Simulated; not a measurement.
Input, command and steps of a relaxation.

```yaml
crystal:
  lattice:
    - [4.8143975921, 0.0, 0.0]
    - [0.0, 4.8143975921, 0.0]
    - [0.0, 0.0, 4.8143975921]
  atoms:
    - { symbol: K, position: [0.0, 0.0, 0.0] }
    - { symbol: P, position: [0.5, 0.0, 0.0] }
    - { symbol: P, position: [0.0, 0.5, 0.0] }
    - { symbol: P, position: [0.0, 0.0, 0.5] }
basis:
  ecutwfc: 420
kpoints:
  mp_grid: { grid: [4, 4, 4] }
hamiltonian:
  xc: pbe
scf:
  occupations: { method: gaussian, width: 0.1 }
  lower_state_search: "off"
output:
  forces: true
  stress: true
  eigenvalues: true
relax:
  adjacent_minimum: "off"
  f_tol: 0.04
  max_steps: 70
  cell: { stress_tol: 0.4 }
```

```bash
dft run input.yaml --threads 1 --pin off --max-ram 2560MiB --backend cpu --events-out ev --progress --plain --runs-dir out
```

These are results of DFT PBE, scalar-relativistic, plane waves, PAW, not measurements.

Of 7 frames 7 are shown, positions in Å and forces in eV/Å; the SCF threshold varies from step to step. Steps run on the plane waves of an earlier cell, with a Pulay correction in the pressure. The basis is chosen afresh for the last frame, the zero of the energies, and at times for earlier ones too; energy and pressure step there, also at an unchanged geometry. Here that happened at step 5 (-13 meV/atom, 0.4 GPa); the frames before carry an error of that size.

```xyz
4
Lattice="4.8144 0.0000 0.0000 0.0000 4.8144 0.0000 0.0000 0.0000 4.8144" Properties=species:S:1:pos:R:3:forces:R:3 pbc="T T T" step=1 free_energy_over_end_meV_per_atom=335.76 pressure_GPa=9.06
K     0.0000    0.0000    0.0000    0.0000    0.0000    0.0000
P     2.4072    0.0000    0.0000    0.0000    0.0000    0.0000
P     0.0000    2.4072    0.0000    0.0000    0.0000    0.0000
P     0.0000    0.0000    2.4072    0.0000    0.0000    0.0000
4
Lattice="5.0491 0.0000 0.0000 0.0000 5.0491 0.0000 0.0000 0.0000 5.0491" Properties=species:S:1:pos:R:3:forces:R:3 pbc="T T T" step=2 free_energy_over_end_meV_per_atom=149.27 pressure_GPa=5.06
K     0.0000    0.0000    0.0000    0.0000    0.0000    0.0000
P     2.5246    0.0000    0.0000    0.0000    0.0000    0.0000
P     0.0000    2.5246    0.0000    0.0000    0.0000    0.0000
P     0.0000    0.0000    2.5246    0.0000    0.0000    0.0000
4
Lattice="5.2838 0.0000 0.0000 0.0000 5.2838 0.0000 0.0000 0.0000 5.2838" Properties=species:S:1:pos:R:3:forces:R:3 pbc="T T T" step=3 free_energy_over_end_meV_per_atom=48.17 pressure_GPa=2.07
K     0.0000    0.0000    0.0000    0.0000    0.0000    0.0000
P     2.6419    0.0000    0.0000    0.0000    0.0000    0.0000
P     0.0000    2.6419    0.0000    0.0000    0.0000    0.0000
P     0.0000    0.0000    2.6419    0.0000    0.0000    0.0000
4
Lattice="5.4733 0.0000 0.0000 0.0000 5.4733 0.0000 0.0000 0.0000 5.4733" Properties=species:S:1:pos:R:3:forces:R:3 pbc="T T T" step=4 free_energy_over_end_meV_per_atom=19.05 pressure_GPa=0.33
K     0.0000    0.0000    0.0000    0.0000    0.0000    0.0000
P     2.7366    0.0000    0.0000    0.0000    0.0000    0.0000
P     0.0000    2.7366    0.0000    0.0000    0.0000    0.0000
P     0.0000    0.0000    2.7366    0.0000    0.0000    0.0000
4
Lattice="5.4733 0.0000 0.0000 0.0000 5.4733 0.0000 0.0000 0.0000 5.4733" Properties=species:S:1:pos:R:3:forces:R:3 pbc="T T T" step=5 free_energy_over_end_meV_per_atom=6.10 pressure_GPa=0.75
K     0.0000    0.0000    0.0000    0.0000    0.0000    0.0000
P     2.7366    0.0000    0.0000    0.0000    0.0000    0.0000
P     0.0000    2.7366    0.0000    0.0000    0.0000    0.0000
P     0.0000    0.0000    2.7366    0.0000    0.0000    0.0000
4
Lattice="5.5623 0.0000 0.0000 0.0000 5.5623 0.0000 0.0000 0.0000 5.5623" Properties=species:S:1:pos:R:3:forces:R:3 pbc="T T T" step=6 free_energy_over_end_meV_per_atom=0.11 pressure_GPa=0.23
K     0.0000    0.0000    0.0000    0.0000    0.0000    0.0000
P     2.7812    0.0000    0.0000    0.0000    0.0000    0.0000
P     0.0000    2.7812    0.0000    0.0000    0.0000    0.0000
P     0.0000    0.0000    2.7812    0.0000    0.0000    0.0000
4
Lattice="5.5623 0.0000 0.0000 0.0000 5.5623 0.0000 0.0000 0.0000 5.5623" Properties=species:S:1:pos:R:3:forces:R:3 pbc="T T T" step=7 free_energy_over_end_meV_per_atom=0.00 pressure_GPa=0.23
K     0.0000    0.0000    0.0000    0.0000    0.0000    0.0000
P     2.7812    0.0000    0.0000    0.0000    0.0000    0.0000
P     0.0000    2.7812    0.0000    0.0000    0.0000    0.0000
P     0.0000    0.0000    2.7812    0.0000    0.0000    0.0000
```

The start puts this composition into another compound's structure type, which needn't suit it. The cell swells from 27.9 to 43.0 Å³ an atom, so the end can be far from any stable crystal. At the end the space group is Pm-3m (tolerance 0.05 Å).

The run took 14 s on 1 thread of Arm Neoverse V1, with other jobs on the host, peak memory 0.35 GiB.

The k mesh is coarse.